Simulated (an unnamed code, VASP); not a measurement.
# One calculation of AlP, two programs

```
Al P
1.0
     3.92686    0.00000    0.00000
    -1.96343    3.40076    0.00000
     0.00000    0.00000   32.60710
Al P
2 2
Direct
  0.33333 0.66667 0.44934
  0.33333 0.66667 0.55060
  0.66667 0.33333 0.44940
  0.66667 0.33333 0.55066
```

Alike in both runs: task relaxation of the atoms; functional PBE; dispersion D3(BJ); k mesh 9 × 9 × 1; occupations gaussian, width 0.02 eV; no spin polarisation.

```csv
,VASP,unnamed code
version,VASP 6.6.1,unnamed code
potentials or method,"VASP PAW PBE potentials, release 64 (Al, P)","scalar-relativistic, plane waves, PAW"
plane-wave cutoff (eV),520,420
valence electrons in the cell,16,16
```

|  | VASP | unnamed code | unnamed code less VASP |
| --- | --- | --- | --- |
| gap on the k mesh at the Fermi level, each at its own relaxed structure (eV) | 1.72 | 1.82 | +0.097 |
| energy change over the relaxation (meV/atom) | -115 | -115 | -0.2 |

The unnamed code warned: «stress_scf_threshold_loose».
